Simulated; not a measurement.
The calculation used DFT PBE, scalar-relativistic, plane waves, PAW. All cells share a 420 eV cutoff and Γ-centred k meshes spaced at most about 0.3 Å⁻¹ (about 0.25 or finer for metals, 2π included). No spin polarisation.

Formation energies are uncorrected and refer to the elements' standard structures at the same level. The references include black phosphorus.

These are static total energies at zero pressure. Only the structures computed here compete, so a lower one can exist. The reference form of P is held partly by dispersion forces, which this level lacks.

A search for Sc2GaP3 gave 6 distinct relaxed structures. Coordination counts P atoms around Ga and Sc (those within 1.25 times the shortest such distance or 1.15 times the sum of covalent radii; a plus sign parts nearer from farther groups; the shortest distance is added where it is long for a bond). Cells relaxed within their symmetry can be saddle points.

Q: What is the best candidate for Sc2GaP3?

A: The one with space group P-4m2 (No. 115), reached from: Zr2Sb3Pd type (P-4m2). It has a = 3.709 Å, c = 7.648 Å, 17.5 Å³/atom, no gap on the mesh. Sc is surrounded by 5 P at 2.63–2.68 Å, 2 Ga at 3.04 Å and 2 P at 3.04 Å; around Ga lie 4 P at 2.62 Å, 4 Sc at 3.04 Å and 4 P at 3.16 Å; around P on a site of symmetry 2mm lie 5 Sc at 2.63–2.68 Å, 2 Ga at 3.16 Å and 2 P at 3.16 Å; around P on a site of symmetry -4m2 lie 4 Ga at 2.62 Å, 4 Sc at 3.04 Å and 4 P at 3.16 Å. Its energy over the elements is −0.80 eV/atom. A negative formation energy is needed for stability but isn't enough: competing phases decide. An observed structure of this formula, if there is one, may be missing.

Space group P-4m2 (No. 115). a = 3.709 Å, b = 3.709 Å, c = 7.648 Å, α = 90.00°, β = 90.00°, γ = 90.00°
| atom | site | symmetry | x | y | z |
| --- | --- | --- | --- | --- | --- |
| Sc | 2g | 2mm. | 0.5000 | 0.0000 | 0.6844 |
| Ga | 1b | -4m2 | 0.5000 | 0.5000 | 0.0000 |
| P | 2g | 2mm. | 0.5000 | 0.0000 | 0.3343 |
| P | 1a | -4m2 | 0.0000 | 0.0000 | 0.0000 |

Q: How much higher is the P6/mmm structure with 28.4 Å³/atom and coordination Sc 6, Ga 12+12 from 4.9 Å (reached from: random cell)?

A: 0.89 eV/atom. It has no gap on its mesh. It holds P–P nets (shortest 2.39 Å).

Q: How much higher is the P4/mmm structure with 21.2 Å³/atom and coordination Sc 4, Ga 2+8 from 3.1 Å (reached from: random cell)?

A: 0.61 eV/atom. It has no gap on its mesh. It holds P–P nets (shortest 2.27 Å).
